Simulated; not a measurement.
The calculation used an electronic-structure code, DFT PBE, scalar-relativistic, plane waves, PAW. Settings: cutoff 420 eV, Γ-centred meshes spaced at most about 0.3 Å⁻¹, and about 0.25 Å⁻¹ or finer for metals (2π included), Gaussian smearing. No spin polarisation.

All energies are static (0 K, no zero-point motion).

Compare these two cells of Rb₃Si₂, each relaxed at this level.

A.

```cif
data_structure
_symmetry_space_group_name_H-M 'R-3m:H'
_symmetry_Int_Tables_number 166
_cell_length_a 3.9032
_cell_length_b 3.9032
_cell_length_c 47.2941
_cell_angle_alpha 90.000
_cell_angle_beta 90.000
_cell_angle_gamma 120.000
_cell_volume 623.99
loop_
_atom_site_label
_atom_site_type_symbol
_atom_site_symmetry_multiplicity
_atom_site_Wyckoff_symbol
_atom_site_fract_x
_atom_site_fract_y
_atom_site_fract_z
_atom_site_occupancy
Rb1 Rb 3 a 0.00000 0.00000 0.00000 1
Rb2 Rb 6 c 0.33333 0.66667 0.88446 1
Si1 Si 6 c 0.66667 0.33333 0.72639 1
```

B.

```cif
data_structure
_symmetry_space_group_name_H-M 'P6/mmm'
_symmetry_Int_Tables_number 191
_cell_length_a 7.6958
_cell_length_b 7.6958
_cell_length_c 4.6210
_cell_angle_alpha 90.000
_cell_angle_beta 90.000
_cell_angle_gamma 120.000
_cell_volume 237.01
loop_
_atom_site_label
_atom_site_type_symbol
_atom_site_symmetry_multiplicity
_atom_site_Wyckoff_symbol
_atom_site_fract_x
_atom_site_fract_y
_atom_site_fract_z
_atom_site_occupancy
Rb1 Rb 3 g 0.50000 0.00000 0.50000 1
Si1 Si 2 e 0.00000 0.00000 0.74860 1
```

Question: Which is lower in energy, and by how much?

Answer: B is lower, by 0.39 eV/atom. A has space group R-3m (No. 166), 41.6 Å³/atom and no gap on its mesh; B has space group P6/mmm (No. 191), 47.4 Å³/atom and no gap. Counting Si atoms around Rb (those within 1.25 times the shortest such distance or 1.15 times the sum of covalent radii; the shortest distance is added where it is long for a bond; a slash parts the counts of unlike sites), A has Rb 3/6 and B has Rb 4 from 4.0 Å. B holds Si–Si chains (shortest 2.30 Å); in A the shortest Si–Si distance is 3.90 Å. The lower one is the more open, so pressure narrows the difference. Even the lower one lies +0.39 eV/atom against the reference forms of the elements (uncorrected), so neither is stable at this level. In A, Rb on a site of symmetry -3m is surrounded by 6 Si at 3.61 Å and 6 Rb at 3.90 Å; Rb on a site of symmetry 3m is surrounded by 3 Si at 3.47 Å and 6 Rb at 3.90 Å; Si has 6 Rb at 3.47–3.61 Å and 6 Si at 3.90 Å. In B, around Rb lie 4 Rb at 3.85 Å and 4 Si at 4.02 Å; Si is surrounded by 2 Si at 2.30–2.32 Å and 6 Rb at 4.02 Å. Both come from invented guesses.

Cells relaxed within their symmetry can be saddle points.
